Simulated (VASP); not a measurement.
A run of VASP 6.6.1 is set up as follows.

File INCAR:

```
SYSTEM = PbSe
ALGO     = Normal         ! electronic algorithm
EDIFF    = 1E-6           ! SCF threshold, eV
ENCUT    = 500            ! plane-wave cutoff, eV
GGA      = PE             ! functional
GGA_COMPAT= .False.      
ISIF     = 2              ! what is computed and relaxed
ISMEAR   = 0              ! smearing method
LASPH    = .True.         ! aspherical terms in the spheres
LCHARG   = .False.        ! write CHGCAR
LREAL    = .False.        ! projectors in reciprocal space
LWAVE    = .False.        ! write WAVECAR
NBANDS   = 17             ! bands
NELM     = 120            ! most SCF steps
PREC     = Accurate       ! precision mode
SIGMA    = 0.02           ! smearing width, eV
```

KPOINTS

```
k-points
0
Gamma
  10 10 10
  0 0 0
```

POSCAR

```
PbSe
1.0
    0.0000000000      3.1089467085      3.1089467085
    3.1089467085      0.0000000000      3.1089467085
    3.1089467085      3.1089467085      0.0000000000
Pb Se
1 1
Direct
    0.0000000000      0.0000000000      0.0000000000
    0.5000000000      0.5000000000      0.5000000000
```

Potentials or basis: VASP PAW PBE potentials, release 64 (Pb_d, Se).

The run is started by

```console
$ cat potpaw_PBE.64/Pb_d/POTCAR potpaw_PBE.64/Se/POTCAR > POTCAR
$ mpirun -np 1 vasp_std > vasp.out
```

(1) What does it give for the band gap on the k mesh?

(2) Estimate the pressure.

Results:

(1) 0.44 eV.

(2) 0.0 GPa.

Caveat: spin-orbit coupling is left out, which moves the levels of the heavy elements.

**Measured values to compare with.**

From a printed reference work, monograph, for a bulk crystal of PbSe at 300 K: band gap 0.28 eV (direct).

Against the measured gap of PbSe, 0.28 eV (direct; 300 K; a printed reference work, monograph), the calculated 0.44 eV is off by +0.16 eV. 2 values of this kind are on record (0.15 to 0.28 eV); this one was drawn at random. Spin-orbit coupling on Pb, Se is left out. The value is that of PBE on a finite k mesh, which can miss the band edges, without temperature or zero-point motion.

Cost: the PBE single point behind this (2 atoms in its input) took 44 s (wall time) on one MPI rank of Intel Xeon 8481C. The host was shared with other jobs.
